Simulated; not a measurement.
Crystal: TePt.

```
Pt Te
1.0
     3.55919    0.00000    0.00000
     0.00000    3.55919    0.00000
     0.00000    0.00000    3.55919
Pt Te
1 1
Cartesian
  0.0000 0.0000 0.0000
  1.7796 1.7796 1.7796
```

Measurements of this composition are mostly on another form, of space group No. 166.

| Property | Result |
| --- | --- |
| Program | unnamed code |
| Task | single point |
| Functional | PBE |
| Potentials or basis | all-electron LAPW, scalar-relativistic |
| Cutoff | 202 eV (chosen from the basis error) |
| Basis error allowed | 0.001 eV/atom |
| k mesh | 8 × 8 × 8 |
| Occupations | fermi-dirac, width 0.05 eV |
| Spin | no spin polarisation |

On this cell: pressure -9.7 GPa; largest force zero by symmetry; band gap on the k mesh none (metal or under the smearing width).

The same run follows on a disturbed copy (atoms moved at random, drawn with an rms of 0.05 Å):

```
CELL_PARAMETERS angstrom
3.55919 0.00000 0.00000
0.00000 3.55919 0.00000
0.00000 0.00000 3.55919
ATOMIC_POSITIONS crystal
Pt 0.00925 0.00197 0.99737
Te 0.48835 0.50163 0.50026
```

Task: What does the disturbed cell give?

Result: The energy (extrapolated to zero smearing) moves by -1.8 meV/atom; pressure -9.6 GPa; largest force 0.098 eV/Å; band gap on the k mesh none (metal or under the smearing width).

Forces in eV/Å, atoms in the order of the input:
```
Pt   0.097  0.002 -0.013
Te  -0.097 -0.002  0.013
```

The energy falls, though the first cell shows no forces: that form is unstable against this distortion, unless noise or another electronic state is at work.

Of two timed runs behind this (PBE single point; inputs of 2 atoms), the shorter took 13 s of wall time and the longer 2.5 min, on one thread of Arm Neoverse V2. Launch command: `dft run input.yaml --threads 1 --pin off --max-ram 3072MiB --backend cpu --events-out ev --progress --plain --runs-dir out`. The hosts were shared, and the program was a development build.
